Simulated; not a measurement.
Eigenvalues along a path: CsI

```
Cs I
1.0
     0.00000    3.92731    3.92731
     3.92731    0.00000    3.92731
     3.92731    3.92731    0.00000
Cs I
1 1
Direct
  0.00000 0.00000 0.00000
  0.50000 0.50000 0.50000
```

The cell comes from a relaxation on PAW files under the same functional, begun from a database entry that needn't be the ground state.

Computed with an electronic-structure code; functional PBE, non-relativistic. Settings: a Γ-centred 7×7×7 k mesh, Fermi–Dirac smearing of 0.02 eV, no spin polarisation. Methods: LAPW: all electrons, basis error target 0.5 meV/atom.

This run: no relativity.

Path points, in fractions of the reciprocal vectors: Γ (0.000, 0.000, 0.000), X (0.500, 0.000, 0.500), U (0.625, 0.250, 0.625), K (0.375, 0.375, 0.750), L (0.500, 0.500, 0.500), W (0.500, 0.250, 0.750). The distance column jumps between branches of the path. Levels in eV from the valence-band top; bands 18 to 28, counted from the lowest band of the run. The gap is 4.40 eV, the pressure 0.22 GPa.

```
# k(1/Å) point b18 b19 b20 b21 b22 b23 b24 b25 b26 b27 b28
0.000 Γ -17.81 -8.80 -6.68 -6.68 -6.68 0.00 0.00 0.00 4.42 5.51 5.51
0.100 - -17.81 -8.80 -6.69 -6.69 -6.67 -0.07 -0.01 -0.01 4.51 5.44 5.58
0.200 - -17.81 -8.82 -6.69 -6.69 -6.65 -0.22 -0.02 -0.02 4.73 5.27 5.81
0.300 - -17.81 -8.83 -6.70 -6.70 -6.63 -0.37 -0.04 -0.04 4.99 5.05 6.15
0.400 - -17.81 -8.83 -6.71 -6.71 -6.65 -0.46 -0.06 -0.06 4.84 5.27 6.28
0.500 - -17.80 -8.82 -6.73 -6.73 -6.69 -0.46 -0.08 -0.08 4.65 5.57 6.41
0.600 - -17.80 -8.79 -6.76 -6.74 -6.74 -0.39 -0.09 -0.09 4.51 5.86 6.54
0.700 - -17.80 -8.77 -6.82 -6.74 -6.74 -0.31 -0.09 -0.09 4.43 6.10 6.64
0.800 X -17.80 -8.76 -6.84 -6.75 -6.75 -0.28 -0.09 -0.09 4.40 6.20 6.67
0.835 - -17.80 -8.76 -6.84 -6.75 -6.74 -0.28 -0.10 -0.09 4.41 6.21 6.68
0.871 - -17.80 -8.77 -6.84 -6.74 -6.74 -0.27 -0.11 -0.10 4.44 6.25 6.71
0.906 - -17.80 -8.77 -6.83 -6.74 -6.73 -0.27 -0.14 -0.11 4.49 6.32 6.77
0.941 - -17.80 -8.78 -6.83 -6.74 -6.73 -0.27 -0.17 -0.13 4.56 6.41 6.85
0.977 - -17.80 -8.78 -6.83 -6.74 -6.72 -0.26 -0.21 -0.15 4.65 6.53 6.94
1.012 - -17.80 -8.79 -6.82 -6.73 -6.70 -0.26 -0.25 -0.17 4.75 6.66 6.89
1.047 - -17.80 -8.80 -6.82 -6.73 -6.69 -0.30 -0.25 -0.19 4.87 6.73 6.80
1.083 U -17.80 -8.81 -6.81 -6.72 -6.68 -0.35 -0.24 -0.21 5.01 6.58 6.89
1.573 K -17.80 -8.81 -6.81 -6.72 -6.68 -0.35 -0.24 -0.21 5.01 6.58 6.89
1.679 - -17.80 -8.84 -6.79 -6.71 -6.64 -0.47 -0.27 -0.22 5.47 6.17 6.71
1.785 - -17.80 -8.86 -6.77 -6.69 -6.61 -0.55 -0.31 -0.18 5.85 5.86 6.58
1.891 - -17.80 -8.86 -6.75 -6.68 -6.59 -0.56 -0.30 -0.14 5.61 5.81 6.35
1.997 - -17.81 -8.86 -6.72 -6.68 -6.60 -0.49 -0.26 -0.10 5.47 5.52 6.06
2.103 - -17.81 -8.84 -6.71 -6.68 -6.62 -0.36 -0.18 -0.06 5.16 5.41 5.82
2.209 - -17.81 -8.82 -6.69 -6.68 -6.65 -0.19 -0.10 -0.03 4.80 5.43 5.65
2.315 - -17.81 -8.80 -6.69 -6.68 -6.67 -0.06 -0.03 -0.01 4.52 5.48 5.54
2.421 Γ -17.81 -8.80 -6.68 -6.68 -6.68 0.00 0.00 0.00 4.42 5.51 5.51
2.508 - -17.81 -8.80 -6.68 -6.68 -6.68 -0.03 -0.01 -0.01 4.49 5.50 5.54
2.594 - -17.81 -8.81 -6.68 -6.68 -6.66 -0.12 -0.05 -0.05 4.69 5.49 5.64
2.681 - -17.81 -8.83 -6.68 -6.68 -6.64 -0.25 -0.11 -0.11 4.99 5.52 5.81
2.767 - -17.81 -8.85 -6.68 -6.68 -6.62 -0.39 -0.17 -0.17 5.30 5.63 6.04
2.854 - -17.81 -8.87 -6.69 -6.69 -6.59 -0.51 -0.23 -0.23 5.52 5.88 6.32
2.941 - -17.80 -8.89 -6.69 -6.69 -6.57 -0.62 -0.28 -0.28 5.69 6.14 6.64
3.027 - -17.80 -8.90 -6.69 -6.69 -6.56 -0.68 -0.31 -0.31 5.86 6.25 6.94
3.114 L -17.80 -8.91 -6.69 -6.69 -6.55 -0.70 -0.33 -0.33 5.96 6.24 7.08
3.185 - -17.80 -8.90 -6.69 -6.69 -6.56 -0.69 -0.32 -0.32 5.94 6.22 7.08
3.255 - -17.80 -8.89 -6.70 -6.69 -6.57 -0.66 -0.31 -0.31 5.89 6.15 7.09
3.326 - -17.80 -8.88 -6.72 -6.70 -6.59 -0.60 -0.30 -0.29 5.83 6.03 7.07
3.397 - -17.80 -8.86 -6.74 -6.72 -6.61 -0.54 -0.28 -0.27 5.75 5.90 7.02
3.467 - -17.80 -8.84 -6.76 -6.74 -6.62 -0.48 -0.26 -0.24 5.69 5.78 6.93
3.538 - -17.80 -8.83 -6.78 -6.77 -6.63 -0.43 -0.23 -0.22 5.63 5.68 6.84
3.609 - -17.80 -8.81 -6.79 -6.79 -6.63 -0.40 -0.21 -0.21 5.60 5.61 6.78
3.679 W -17.80 -8.81 -6.79 -6.79 -6.63 -0.39 -0.21 -0.21 5.59 5.59 6.76
3.729 - -17.80 -8.81 -6.80 -6.78 -6.64 -0.38 -0.22 -0.19 5.33 5.87 6.70
3.779 - -17.80 -8.80 -6.81 -6.77 -6.65 -0.35 -0.24 -0.17 5.10 6.16 6.62
3.829 - -17.80 -8.80 -6.82 -6.77 -6.67 -0.30 -0.25 -0.15 4.89 6.47 6.54
3.879 - -17.80 -8.79 -6.83 -6.76 -6.69 -0.26 -0.25 -0.13 4.72 6.47 6.78
3.929 - -17.80 -8.78 -6.83 -6.75 -6.71 -0.27 -0.19 -0.11 4.58 6.38 6.92
3.979 - -17.80 -8.77 -6.84 -6.75 -6.73 -0.27 -0.14 -0.10 4.48 6.29 6.77
4.029 - -17.80 -8.77 -6.84 -6.75 -6.74 -0.27 -0.10 -0.09 4.42 6.23 6.69
4.079 X -17.80 -8.76 -6.84 -6.75 -6.75 -0.28 -0.09 -0.09 4.40 6.20 6.67
```

Timing: the run behind this (2 atoms in its input) took 8.4 s on 2 threads of Arm Neoverse N1, with a peak memory of 0.27 GiB. Command: `dft run input.yaml --threads 2 --pin off --max-ram 5120MiB --backend cpu --events-out ev --progress --plain --runs-dir out`. The host was shared, and the program was a development build.
